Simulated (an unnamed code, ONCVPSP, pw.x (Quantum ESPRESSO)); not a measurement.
# Equation-of-state test of one ONCV potential (Rh (Z = 45))

- Element: rhodium (Rh)
- Generator: ONCVPSP 4.0.1.1 (patched build)
- Type: optimised norm-conserving Vanderbilt (ONCV)
- Functional: PBE
- Relativity: scalar-relativistic
- Frozen core: [Ar] 3d10
- Valence charge: 17
- Reference configuration: 4s2 4p6 4d7 5s2
- Partial waves: 4s+5s: rc 1.85 bohr, ncon 4, nbas 9, qcut 5.2 1/bohr, 2 projectors; 4p: rc 1.45 bohr, ncon 3, nbas 6, qcut 7.5 1/bohr, 1 projector; 4d: rc 2.20 bohr, ncon 4, nbas 9, qcut 8.2 1/bohr, 2 projectors, debl 3.2 Ha
- Local potential: polynomial inside 1.30 bohr (lpopt 5, dvloc0 2 Ha)
- Core correction: Teter function, fcfact 2.75, rcfact 1.1

Crystal test: bcc Rh in pw.x 7.5, no spin, 15³ k-points, Fermi–Dirac smearing 0.01 Ry, cutoffs 60/240 Ry. The reference is all-electron LAPW (unnamed code) with the same functional, mesh and smearing; V0 and B0 come from Birch–Murnaghan fits to the pressures at five volumes. Errors are pseudo minus all-electron; Δ is the rms difference of the E(V) curves that follow from these fits, minima aligned, over ±6 % about the mean V0. Mesh and smearing are coarse, so the numbers serve the comparison and aren't converged zero-temperature values; the lattice is a test structure that the element need not adopt.

All-electron: a0 = 3.074 Å (V0 = 14.52 Å³/atom), B0 = 228.7 GPa.

Question: How far does the potential miss the all-electron equation of state?

Answer: mean pressure error (GPa): +0.62; a0 (Å): 3.077; a0 error (%): +0.09; B0 error (%): -0.1; Δ (meV/atom): 2.0.

| V (Å³/atom) | P all-electron (GPa) | P pseudo (GPa) |
| --- | --- | --- |
| 13.809 | 13.17 | 13.95 |
| 14.173 | 5.98 | 6.67 |
| 14.536 | -0.18 | 0.43 |
| 14.899 | -5.45 | -4.90 |
| 15.263 | -9.97 | -9.49 |

Question: At the middle volume, how do free energy and pressure move when the wave cutoff is lowered (ecutrho kept at four times it)?

Answer:

```csv
cutoff (Ry),shift of F (meV/atom),shift of P (GPa)
27,+7131.2,-311.45
36,+861.9,-57.38
48,+31.8,-3.33
```

The run at the middle volume (120 k-points, 7 iterations) took about 11 s on one core of a shared host (Neoverse-V2, 48 threads, 185 GiB, load 15).
